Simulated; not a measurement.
**MgF2: a single-point run**

Wanted: a converged single-point run for MgF2, and a check of what comes out. The structure is shown as the input types it. The cell is built on a prototype (fluorite) and needn't be the phase found in nature.

Method: density functional or hybrid calculation with the settings of its input, plane waves (as first typed).

1 further run of the same task is left out (it didn't finish).

### 1 The system as given

It takes space group Fm-3m (No. 225, cubic). Conventional cell: a = 4.923 Å, b = 4.923 Å, c = 4.923 Å, α = 90.00°, β = 90.00°, γ = 90.00°. Around Mg (site symmetry m-3m) lie 8 F at 2.13 Å. Around F (site symmetry -43m) lie 4 Mg at 2.13 Å.

As a file:

```cif
data_structure
_symmetry_space_group_name_H-M 'Fm-3m'
_symmetry_Int_Tables_number 225
_cell_length_a 4.9227
_cell_length_b 4.9227
_cell_length_c 4.9227
_cell_angle_alpha 90.000
_cell_angle_beta 90.000
_cell_angle_gamma 90.000
_cell_volume 119.29
loop_
_atom_site_label
_atom_site_type_symbol
_atom_site_symmetry_multiplicity
_atom_site_Wyckoff_symbol
_atom_site_fract_x
_atom_site_fract_y
_atom_site_fract_z
_atom_site_occupancy
Mg1 Mg 4 a 0.00000 0.00000 0.00000 1
F1 F 8 c 0.25000 0.75000 0.75000 1
```

### 2 Running it

Input file input.yaml:

```yaml
crystal:
  lattice:
    - [0.0, 2.4613375095, 2.4613375095]
    - [2.4613375095, 0.0, 2.4613375095]
    - [2.4613375095, 2.4613375095, 0.0]
  atoms:
    - { symbol: Mg, position: [0.0, 0.0, 0.0] }
    - { symbol: F, position: [0.25, 0.25, 0.25] }
    - { symbol: F, position: [0.75, 0.75, 0.75] }
kpoints:
  mp_grid: { grid: [6, 6, 6] }
hamiltonian:
  xc: pbesol
scf:
  occupations: { method: methfessel_paxton, width: 4 }
  n_extra_bands: 4
output:
  forces: true
  stress: true
  eigenvalues: true
```

On the command line:

```bash
$ dft run input.yaml --threads 4 --pin off --max-ram 3686MiB --backend cpu --events-out ev --progress --plain --runs-dir out
```

**Question.** How will this run end, and is anything wrong with its input?

This run ends as converged. Convergence says nothing about whether the input makes sense.

Look at the input: scf.occupations.method is methfessel_paxton; scf.occupations.width is 4. A smearing this wide moves electrons out of filled levels into empty ones.

The test: delete scf.occupations.width (the default then holds) and set scf.occupations.method to fixed.

Cost: of two timed runs behind this (inputs of 3 atoms), the shorter needed 0.83 s of wall time and the longer 1.4 s, on 4 threads (processor not recorded). Among them: PBEsol single point, 0.83 s. The program was a development build.
